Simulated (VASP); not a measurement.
# GaAs in VASP: relaxation of the atoms with LDA

Aim: the relaxation of the atoms of GaAs with LDA.

All numbers are computed with VASP 6.6.1; they aren't measurements. Logs are shortened: lines on timing, memory, paths and dates and some standing lists are left out, and cuts for length are marked.

## 1. The structure

The cell holds a slab with vacuum, 12 atoms: a = 3.967 Å, b = 5.611 Å, c = 30.394 Å, α = 90.00°, β = 90.00°, γ = 90.00°.

The cell was built by a generator and needn't be a form met in nature.

## 2. Relaxation of the atoms, LDA

File INCAR:

```
PREC     = Accurate       # precision mode
ENCUT    = 520            # plane-wave cutoff, eV
EDIFF    = 1E-6           # SCF threshold, eV
ISMEAR   = 0              # smearing method
SIGMA    = 0.05           # smearing width, eV
LREAL    = False          # projectors in reciprocal space
LASPH    = True           # aspherical terms in the spheres
NELM     = 120            # most SCF steps
ALGO     = Normal         # electronic algorithm
ISIF     = 2              # what is computed and relaxed
LWAVE    = False          # write WAVECAR
LCHARG   = False          # write CHGCAR
LDIPOL   = True         
IDIPOL   = 3            
DIPOL    = 0.5 0.5 0.500
GGA      = CA             # functional
IBRION   = 2              # ionic algorithm
NSW      = 90             # ionic steps
EDIFFG   = -0.02          # ionic threshold
```

File KPOINTS:

```
regular mesh
0
Gamma
  8 6 1
```

File POSCAR:

```
GaAs
1.0
    3.9672366900      0.0000000000      0.0000000000
    0.0000000000      5.6105200000      0.0000000000
    0.0000000000      0.0000000000     30.3944291800
Ga As
6 6
Direct
    0.0000000000      0.0000000000      0.3368442200
    0.5000000000      0.5000000000      0.4021052300
    0.0000000000      1.0000000000      0.4673695000
    0.5000000000      0.5000000000      0.5326305000
    0.0000000000      1.0000000000      0.5978947700
    0.5000000000      0.5000000000      0.6631557800
    0.5000000000      0.2500000000      0.3368442200
    0.0000000000      0.7500000000      0.4021052300
    0.5000000000      0.2500000000      0.4673695000
    0.0000000000      0.7500000000      0.5326305000
    0.5000000000      0.2500000000      0.5978947700
    0.0000000000      0.7500000000      0.6631557800
```

Potentials or basis: VASP PAW LDA potentials, release 64 (Ga_d, As).

The run is started by

```sh
cat potpaw_LDA.64/Ga_d/POTCAR potpaw_LDA.64/As/POTCAR > POTCAR
mpirun -np 1 vasp_std > vasp.out
```

OUTCAR:

```text
PREC = Accurate
   ENCUT = 520
   EDIFF = 1E-6
   ISMEAR = 0
   LREAL = False
   LASPH = True
   NELM = 120
   ISIF = 2
   GGA = CA
   IBRION = 2
   NSW = 90
   EDIFFG = -0.02

 ion  position               nearest neighbor table
   1  0.000  0.000  0.337-   8 2.43   7 2.43   7 2.43
   2  0.500  0.500  0.402-   7 2.43   8 2.43   8 2.43   9 2.43
   3  0.000  0.000  0.467-  10 2.43   9 2.43   9 2.43   8 2.43
   4  0.500  0.500  0.533-   9 2.43  10 2.43  10 2.43  11 2.43
   5  0.000  0.000  0.598-  12 2.43  11 2.43  11 2.43  10 2.43
   6  0.500  0.500  0.663-  11 2.43  12 2.43  12 2.43
   7  0.500  0.250  0.337-   2 2.43   1 2.43   1 2.43
   8  0.000  0.750  0.402-   1 2.43   2 2.43   2 2.43   3 2.43
   9  0.500  0.250  0.467-   4 2.43   3 2.43   3 2.43   2 2.43
  10  0.000  0.750  0.533-   3 2.43   4 2.43   4 2.43   5 2.43
  11  0.500  0.250  0.598-   6 2.43   5 2.43   5 2.43   4 2.43
  12  0.000  0.750  0.663-   5 2.43   6 2.43   6 2.43

  LATTYP: Found a simple orthorhombic cell.
 ALAT       =     3.9672366900
 B/A-ratio  =     1.4142135795
 C/A-ratio  =     7.6613601746

  Lattice vectors:

 A1 = (   3.9672366900,   0.0000000000,   0.0000000000)
 A2 = (   0.0000000000,   5.6105200000,   0.0000000000)
 A3 = (   0.0000000000,   0.0000000000,  30.3944291800)

Analysis of symmetry for initial positions (statically):
=====================================================================
 Subroutine PRICEL returns:
 Original cell was already a primitive cell.

 Routine SETGRP: Setting up the symmetry group for a
 simple orthorhombic supercell.

 Subroutine GETGRP returns: Found  4 space group operations
 (whereof  2 operations were pure point group operations)
 out of a pool of  8 trial point group operations.

The static configuration has the point symmetry C_1h.
 The point group associated with its full space group is C_2v.

Analysis of symmetry for dynamics (positions and initial velocities):
=====================================================================
 Subroutine PRICEL returns:
 Original cell was already a primitive cell.

 Routine SETGRP: Setting up the symmetry group for a
 simple orthorhombic supercell.

 Subroutine GETGRP returns: Found  4 space group operations
 (whereof  2 operations were pure point group operations)
 out of a pool of  8 trial point group operations.

The dynamic configuration has the point symmetry C_1h.
 The point group associated with its full space group is C_2v.

 Subroutine INISYM returns: Found  4 space group operations
 (whereof  2 operations are pure point group operations),
 and found     1 'primitive' translations

----------------------------------------------------------------------------------------

                                     Primitive cell

  volume of cell :     676.5271

  direct lattice vectors                    reciprocal lattice vectors
     3.967236690  0.000000000  0.000000000     0.252064618  0.000000000  0.000000000
     0.000000000  5.610520000  0.000000000     0.000000000  0.178236598  0.000000000
     0.000000000  0.000000000 30.394429180     0.000000000  0.000000000  0.032900766

  length of vectors
     3.967236690  5.610520000 30.394429180     0.252064618  0.178236598  0.032900766

  position of ions in fractional coordinates (direct lattice)
     0.000000000  0.000000000  0.336844220
     0.500000000  0.500000000  0.402105230
     0.000000000  0.000000000  0.467369500
     0.500000000  0.500000000  0.532630500
     0.000000000  0.000000000  0.597894770
     0.500000000  0.500000000  0.663155780
     0.500000000  0.250000000  0.336844220
     0.000000000  0.750000000  0.402105230
     0.500000000  0.250000000  0.467369500
     0.000000000  0.750000000  0.532630500
     0.500000000  0.250000000  0.597894770
     0.000000000  0.750000000  0.663155780

  ion indices of the primitive-cell ions
   primitive index   ion index
                 1           1
                 2           2
                 3           3
                 4           4
                 5           5
                 6           6
                 7           7
                 8           8
                 9           9
                10          10
                11          11
                12          12

[... 26 lines left out ...]
 Following reciprocal coordinates:
            Coordinates               Weight
  0.000000  0.000000  0.000000      1.000000
  0.125000  0.000000  0.000000      2.000000
  0.250000  0.000000  0.000000      2.000000
  0.375000  0.000000  0.000000      2.000000
  0.500000  0.000000  0.000000      1.000000
  0.000000  0.166667  0.000000      2.000000
[... 12 lines left out ...]
  0.375000  0.500000  0.000000      2.000000
  0.500000  0.500000  0.000000      1.000000
   k-points           NKPTS =     20   k-points in BZ     NKDIM =     20   number of bands    NBANDS=     64
   number of dos      NEDOS =    301   number of ions     NIONS =     12
   total plane-waves  NPLWV = 302400
   dimension x,y,z NGX =    30 NGY =   42 NGZ =  240
   dimension x,y,z NGXF=    60 NGYF=   84 NGZF=  480
   ions per type =               6   6
   NGX,Y,Z   is equivalent  to a cutoff of  12.57, 12.45, 13.13 a.u.
   NGXF,Y,Z  is equivalent  to a cutoff of  25.14, 24.89, 26.25 a.u.
 SYSTEM =  unknown system
   PREC   = accura    normal or accurate (medium, high low for compatibility)
   ISTART =      0    job   : 0-new  1-cont  2-samecut
   ICHARG =      2    charge: 1-file 2-atom 10-const
   ISPIN  =      1    spin polarized calculation?
   LNONCOLLINEAR =      F non collinear calculations
   LSORBIT =      F    spin-orbit coupling
   LASPH  =      T    aspherical Exc in radial PAW
   ENCUT  =  520.0 eV  38.22 Ry    6.18 a.u.   7.38 10.43 56.51*2*pi/ulx,y,z
   NELM   =    120;   NELMIN=  2; NELMDL= -5     # of ELM steps
   EDIFF  = 0.1E-05   stopping-criterion for ELM
   LREAL  =      F    real-space projection
   EDIFFG = -.2E-01   stopping-criterion for IOM
   NSW    =     90    number of steps for IOM
   IBRION =      2    ionic relax: 0-MD 1-quasi-New 2-CG
   NFREE  =      1    steps in history (QN), initial steepest desc. (CG)
   ISIF   =      2    stress and relaxation
   ISYM   =      2    0-nonsym 1-usesym 2-fastsym
   POTIM  = 0.5000    time-step for ionic-motion
   TEBEG  =    0.0;   TEEND  =   0.0 temperature during run
   PSTRESS=    0.0 pullay stress
   NELECT =     108.0000    total number of electrons
   NUPDOWN=      -1.0000    fix difference up-down
   EMIN   =  10.00;   EMAX   =-10.00  energy-range for DOS
   EFERMI =   0.00;   METHOD = LEGACY
   ISMEAR =     0;   SIGMA  =   0.05  broadening in eV -4-tet -1-fermi 0-gaus
   EFERMI_NEDOS =   21; number of points for ismear=-14 and -15
   IALGO  =     38    algorithm
   IMIX   =      4    mixing-type and parameters
     AMIX     =   0.40;   BMIX     =  1.00
     AMIX_MAG =   1.60;   BMIX_MAG =  1.00
  volume/ion in A,a.u.               =      56.38       380.45
  Fermi-wavevector in a.u.,A,eV,Ry     =   0.888085  1.678237 10.730837  0.788694
  Thomas-Fermi vector in A             =   2.009468
   LORBIT       =      0    0 simple, 1 ext, 2 COOP (PROOUT), +10 PAW based schemes
   GGA     = CA    functional components
   LHFCALC =     F    Hartree Fock is set to
   AEXX    =    0.0000 exact exchange contribution
   IVDW    =     0    specifies the selected vdW correction
   LEPSILON=     F    determine dielectric tensor
   LRPA    =     F    only Hartree local field effects (RPA)
 conjugate gradient relaxation of ions
 non-spin polarized calculation
 Gauss-broadening in eV      SIGMA  =   0.05
  energy-cutoff  :      520.00
  volume of cell :      676.53
 maximum number of plane-waves:     18279
 NGX is ok and might be reduce to    30
   NGX = 15   NGY = 21   NGZ =113

--------------------------------------- Ionic step        1  -------------------------------------------

 number of electron     107.9999989 magnetization

 Free energy of the ion-electron system (eV)
  ---------------------------------------------------
  ext. energy  EPLUGINS =         0.00000000
  ---------------------------------------------------
  free energy    TOTEN  =       -54.24167701 eV

  energy without entropy =      -54.24167701  energy(sigma->0) =      -54.24167701

------------------------ aborting loop because EDIFF is reached ----------------------------------------

  FORCE on cell =-STRESS in cart. coord.  units (eV):
  Direction    XX          YY          ZZ          XY          YZ          ZX
  --------------------------------------------------------------------------------------
  -------------------------------------------------------------------------------------
  Total       -2.1574159     -2.1161832      0.9421567      0.0000000      0.0000000      0.0000000
  in kB       -5.1092746     -5.0116257      2.2312513      0.0000000      0.0000000      0.0000000
  external PRESSURE =      -2.6298830 kB  Pullay stress =       0.0000000 kB
[... 119 lines left out ...]
  FREE ENERGIE OF THE ION-ELECTRON SYSTEM (eV)
  ---------------------------------------------------
  free  energy   TOTEN  =       -55.0530322372 eV

  energy  without entropy=      -55.0530322372  energy(sigma->0) =      -55.05303224

[... ionic steps 4 to 15 ...]

--------------------------------------- Ionic step       16  -------------------------------------------

 number of electron     107.9999966 magnetization

------------------------ aborting loop because EDIFF is reached ----------------------------------------
[... 41 lines left out ...]
--------------------------------------- Ionic step       17  -------------------------------------------

 number of electron     107.9999966 magnetization

 dipolmoment           0.000000      0.000000      0.000000 electrons x Angstroem

------------------------ aborting loop because EDIFF is reached ----------------------------------------

  FORCE on cell =-STRESS in cart. coord.  units (eV):
  Direction    XX          YY          ZZ          XY          YZ          ZX
  --------------------------------------------------------------------------------------
  -------------------------------------------------------------------------------------
  Total       -2.5674270     -1.3680986     -0.4013768      0.0000000      0.0000000      0.0000000
  in kB       -6.0802786     -3.2399831     -0.9505558      0.0000000      0.0000000      0.0000000
  external PRESSURE =      -3.4236058 kB  Pullay stress =       0.0000000 kB
[... 33 lines left out ...]
--------------------------------------- Ionic step       18  -------------------------------------------

 number of electron     107.9999969 magnetization

 dipolmoment           0.000000      0.000000     -0.000000 electrons x Angstroem

 Free energy of the ion-electron system (eV)
  ---------------------------------------------------
  ext. energy  EPLUGINS =         0.00000000
  ---------------------------------------------------
  free energy    TOTEN  =       -55.60965389 eV

  energy without entropy =      -55.60965389  energy(sigma->0) =      -55.60965389

 E-fermi :  -1.3208     XC(G=0):  -4.4187

 val. band max:       -1.5281886915   @ k =   0.0000   0.0000   0.0000
 cond. band min:      -0.7478777501   @ k =   0.5000   0.0000   0.0000
 fundamental gap:      0.7803109414
 Fermi energy:        -1.3208278250

 k-point     1 :       0.0000    0.0000    0.0000
  band No.  band energies     occupation
      1     -16.6525      2.00000
      2     -16.6522      2.00000
      3     -16.5784      2.00000
      4     -16.5734      2.00000
      5     -16.5459      2.00000
      6     -16.5385      2.00000
[... 1329 lines left out ...]
     63       2.6951      0.00000
     64       2.6951      0.00000

------------------------ aborting loop because EDIFF is reached ----------------------------------------

 vacuum level on the upper side and lower side of the slab       (xc-potential included)        -0.076        -0.076

  FORCE on cell =-STRESS in cart. coord.  units (eV):
  Direction    XX          YY          ZZ          XY          YZ          ZX
  --------------------------------------------------------------------------------------
  -------------------------------------------------------------------------------------
  Total       -2.5605246     -1.3054858     -0.3014379      0.0000000      0.0000000      0.0000000
  in kB       -6.0639319     -3.0917012     -0.7138767      0.0000000      0.0000000      0.0000000
  external PRESSURE =      -3.2898366 kB  Pullay stress =       0.0000000 kB
[... 27 lines left out ...]
  FREE ENERGIE OF THE ION-ELECTRON SYSTEM (eV)
  ---------------------------------------------------
  free  energy   TOTEN  =       -55.6096538948 eV

  energy  without entropy=      -55.6096538948  energy(sigma->0) =      -55.60965389

 reached required accuracy - stopping structural energy minimisation

 vacuum level on the upper side and lower side of the slab         3.484         3.484
```

Run time: 2.6 h. Hardware: 1 thread of Intel Xeon 6975P-C (Granite Rapids), shared host; peak memory 0.91 GiB.

Results:

* Free energy: -55.6097 eV
* Energy gained by relaxing: 114.0 meV/atom
* Ionic steps: 18
* Largest force after relaxing: 0.019 eV/Å
* Band gap on the k mesh: 0.78 eV, indirect (least direct gap 1.01 eV)

Forces on the atoms (eV/Å):
```
Ga   0.000  0.000  0.008
Ga   0.000  0.009 -0.004
Ga   0.000  0.002  0.001
Ga   0.000  0.002 -0.001
Ga   0.000  0.009  0.004
Ga   0.000  0.000 -0.008
As   0.000 -0.009  0.016
As   0.000  0.000  0.002
As   0.000 -0.002  0.013
As   0.000 -0.002 -0.013
As   0.000  0.000 -0.002
As   0.000 -0.009 -0.016
```

The path:
```
step  energy change (eV)  largest force (eV/Å)  pressure (GPa)
   1              0.0000                1.5996           -0.26
   2             -0.4048                1.2990           -0.23
   3             -0.8114                1.0173           -0.16
   4             -1.1518                0.6649           -0.37
   5             -1.2668                0.4935           -0.57
   6             -1.3197                0.3124           -0.46
   7             -1.3197                0.3061           -0.46
   8             -1.3409                0.2062           -0.43
   9             -1.3458                0.1606           -0.41
  10             -1.3584                0.1288           -0.38
  11             -1.3595                0.1656           -0.37
  12             -1.3659                0.0556           -0.35
  13             -1.3659                0.0560           -0.35
  14             -1.3672                0.0337           -0.35
  15             -1.3673                0.0384           -0.34
  16             -1.3678                0.0239           -0.34
  17             -1.3678                0.0237           -0.34
  18             -1.3680                0.0189           -0.33
```

Final structure:
```cif
data_structure
_symmetry_space_group_name_H-M 'P 1'
_symmetry_Int_Tables_number 1
_cell_length_a 3.9672
_cell_length_b 5.6105
_cell_length_c 30.3944
_cell_angle_alpha 90.000
_cell_angle_beta 90.000
_cell_angle_gamma 90.000
_cell_volume 676.53
loop_
_atom_site_label
_atom_site_type_symbol
_atom_site_fract_x
_atom_site_fract_y
_atom_site_fract_z
_atom_site_occupancy
Ga1 Ga 0.00000 0.05627 0.35152 1
Ga2 Ga 0.50000 0.47899 0.39882 1
Ga3 Ga 0.00000 0.98353 0.46863 1
Ga4 Ga 0.50000 0.48353 0.53137 1
Ga5 Ga 0.00000 0.97899 0.60118 1
Ga6 Ga 0.50000 0.55627 0.64848 1
As1 As 0.50000 0.26525 0.32851 1
As2 As 0.00000 0.73041 0.40282 1
As3 As 0.50000 0.23556 0.46592 1
As4 As 0.00000 0.73556 0.53408 1
As5 As 0.50000 0.23041 0.59718 1
As6 As 0.00000 0.76525 0.67149 1
```
